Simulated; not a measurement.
All numbers below come from DFT PBE, scalar-relativistic, plane waves, PAW. The screen uses 420 eV, coarse Γ-centred meshes (up to 0.6 Å⁻¹ on the start cell), Gaussian smearing of 0.2 eV, tolerances of 0.08 eV/Å and 0.8 GPa and 16 steps at most, with the symmetry of each start kept. Magnetic atoms start with parallel moments. Energies are free energies per atom, good to about 0.1 eV/atom between metallic cells, end volumes are rough, and groups of ends are read at 0.1 Å.

Two unrelaxed guesses for KCu4I:

A.

```cif
data_structure
_symmetry_space_group_name_H-M 'P-3m1'
_symmetry_Int_Tables_number 164
_cell_length_a 4.1223
_cell_length_b 4.1223
_cell_length_c 10.5585
_cell_angle_alpha 90.000
_cell_angle_beta 90.000
_cell_angle_gamma 120.000
_cell_volume 155.38
loop_
_atom_site_label
_atom_site_type_symbol
_atom_site_symmetry_multiplicity
_atom_site_Wyckoff_symbol
_atom_site_fract_x
_atom_site_fract_y
_atom_site_fract_z
_atom_site_occupancy
K1 K 1 a 0.00000 0.00000 0.00000 1
Cu1 Cu 2 d 0.66667 0.33333 0.71800 1
Cu2 Cu 2 d 0.66667 0.33333 0.20175 1
I1 I 1 b 0.00000 0.00000 0.50000 1
```

B.

```cif
data_structure
_symmetry_space_group_name_H-M 'P-6m2'
_symmetry_Int_Tables_number 187
_cell_length_a 5.9534
_cell_length_b 5.9534
_cell_length_c 4.4614
_cell_angle_alpha 90.000
_cell_angle_beta 90.000
_cell_angle_gamma 120.000
_cell_volume 136.94
loop_
_atom_site_label
_atom_site_type_symbol
_atom_site_symmetry_multiplicity
_atom_site_Wyckoff_symbol
_atom_site_fract_x
_atom_site_fract_y
_atom_site_fract_z
_atom_site_occupancy
K1 K 1 a 0.00000 0.00000 0.00000 1
Cu1 Cu 1 e 0.66667 0.33333 0.00000 1
Cu2 Cu 3 k 0.99629 0.49815 0.50000 1
I1 I 1 c 0.33333 0.66667 0.00000 1
```

Question: Does the order of the two change on relaxation?

Answer: As given, B is lower by 0.18 eV/atom. Relaxed, B is lower by 0.18 eV/atom, so the order holds. A goes from P-3m1 at 25.9 Å³/atom to P-3m1 at 22.7 Å³/atom and gains 0.12 eV/atom. B goes from P-6m2 at 22.8 Å³/atom to P-6m2 at 21.6 Å³/atom and gains 0.13 eV/atom. The closest pair in A goes from Cu–Cu at 2.53 Å to Cu–Cu at 2.42 Å. The closest pair in B goes from Cu–Cu at 2.80 Å to Cu–Cu at 2.45 Å. At the end: counting Cu or K atoms around I (for each partner element, those within 1.25 times its shortest distance or 1.15 times the sum of covalent radii, where it is the nearest in units of that sum or under 1.3; a plus sign parts groups by distance over the sum of covalent radii), A has I 6+6 and B has I 9+3. The lowest end among all the guesses of this search lies 0.27 eV/atom under the better of the two.

Spin–orbit coupling, which can matter for I, is left out. No Hubbard U is applied to the 3d shell of Cu. The starting moments died out in these cells; another start or a finer mesh might hold them.

Timing: of two of the runs behind this (PBE cell relaxation; inputs of 6 atoms), the shorter took 1.8 min of wall time and the longer 3.1 min, on one thread of Arm Neoverse V1. Launch command: `dft run input.yaml --threads 1 --pin off --max-ram 2560MiB --backend cpu --events-out ev --progress --plain --runs-dir out`. The hosts were shared with other jobs. The program was a development build.
